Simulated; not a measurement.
This Zn5O2 structure is the end of a relaxation. The cell was found from a proposed guess, not taken from experiment.

The calculation used DFT PBE, scalar-relativistic, plane waves, PAW. Cutoff 420 eV, Γ-centred mesh, Gaussian smearing, no spin polarisation.

```
Zn O
1.0
     3.40901    0.00000    0.00000
    -1.70451    2.95229    0.00000
     0.00000    0.00000   10.38388
Zn O
5 2
Direct
  0.33333 0.66667 0.38428
  0.66667 0.33333 0.16266
  0.66667 0.33333 0.61572
  0.33333 0.66667 0.83734
  0.00000 0.00000 0.00000
  0.66667 0.33333 0.38585
  0.33333 0.66667 0.61415
```

The zero of energy is the elements' standard structures at the same level (O₂ as a molecule); no fitted shifts are applied.

Question: Find its symmetry and describe it.

Answer: P-3m1 (No. 164). Conventional cell: a = 3.409 Å, c = 10.384 Å. Zn on a site of symmetry 3m has 3 O at 1.97 Å and 1 O at 2.39 Å; Zn on a second site of symmetry 3m is surrounded by 1 O at 2.32 Å and 3 Zn at 2.59 Å; Zn on a site of symmetry -3m is surrounded by 6 Zn at 2.59 Å; O has 3 Zn at 1.97 Å and 2 Zn at 2.32–2.39 Å.

Question: What is its formation energy per atom?

Answer: −0.59 eV/atom.

Question: Is it a metal?

Answer: Yes, bands cross the Fermi level on the 12×12×4 mesh.

The last run used a 12×12×4 mesh (in the run's order of axes) for its 7-atom cell and Gaussian smearing of 0.10 eV. A structure relaxed within its symmetry needn't be a true minimum. Another cell of the same search, in P3m1, lies 105 meV/atom lower, so this cell isn't the stable form at this level.

Wall-clock times with 7 atoms in the input, where recorded: PBE single point (2 runs), 16 s each; PBE cell relaxation (3 runs), 52 s to 3.8 min each. They ran on one thread of Intel Xeon Platinum 8259CL (Skylake/Cascade Lake). The times give a sense of scale, and aren't a controlled comparison. The hosts were shared, so the times are rough. The program was a development build.
